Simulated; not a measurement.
Method: DFT PBE, scalar-relativistic, plane waves, PAW. All cells share a 420 eV cutoff and Γ-centred k meshes spaced about 0.3 Å⁻¹ or finer (0.25 for metals, 2π included). Collinear spin where magnetic atoms keep a moment.

Temperature and zero-point effects are left out.

Two forms of TiSn2Te4 were relaxed alike.

A. (ferromagnetic moments up to 0.3 μB) Space group R-3m (No. 166), trigonal, a = 4.089 Å, c = 47.235 Å. Ti is surrounded by 6 Te at 2.85 Å; Sn is surrounded by 3 Te at 2.92 Å and 3 Te at 3.59 Å; Te on its first site is surrounded by 3 Sn at 2.92 Å; around Te on its second site lie 3 Ti at 2.85 Å.

B. (no moments) Space group Pbam (No. 55), orthorhombic, a = 8.120 Å, b = 13.910 Å, c = 4.121 Å. Ti is surrounded by 6 Te at 2.82–2.84 Å; around Sn lie 3 Te at 2.95–2.97 Å and 2 Te at 3.59 Å; Te on its first site is surrounded by 1 Ti at 2.82 Å and 2 Sn at 2.95 Å; around Te on its second site lie 2 Ti at 2.84 Å and 1 Sn at 2.97 Å.

**Question.** Which would you expect to be lower, and how large is the difference?

**Answer.** A is lower, by 12 meV/atom. A has space group R-3m (No. 166), 32.6 Å³/atom and no gap on its mesh; B has space group Pbam (No. 55), 33.2 Å³/atom and no gap. Counting Te atoms around Sn and Ti (those within 1.25 times the shortest such distance or 1.15 times the sum of covalent radii, 1.27 where that leaves under three; a plus sign parts nearer from farther groups), A has Ti 6, Sn 3+3 and B has Ti 6, Sn 3+2. Their magnetic states differ too, which can make part of the margin. Both come from trial cells of a structure search, whose lowest cell (Cmmm, 34.0 Å³/atom) lies 11 meV/atom below the lower of the two.

The k mesh leaves some 4 meV/atom of noise in the energy of each metallic cell. No dispersion correction is applied, so the spacing and binding between layers, chains or molecules are poorly described (R-3m, Pbam), and this can change margins and order among such cells. These runs have no spin–orbit coupling, which can matter for Te. The zero gap of Pbam may come from the functional, which often closes small gaps, or the cell may be a true semimetal. The magnetic state reached may not be the lowest. Cells relaxed within their symmetry can be saddle points. Some types were kept out of the candidates beforehand, so the set may lack a known form.

Cost: 3 of the runs behind this (PBE cell relaxation; inputs of 7 to 14 atoms) took 2.9 to 14 min of wall time each, on 1 to 4 threads of AMD EPYC 7R43 (Zen 3). Launch command of the longest: `dft run input.yaml --threads 4 --pin off --max-ram 10240MiB --backend cpu --events-out ev --progress --plain --runs-dir out`. The hosts were shared, so the times are rough. The program was a development build.
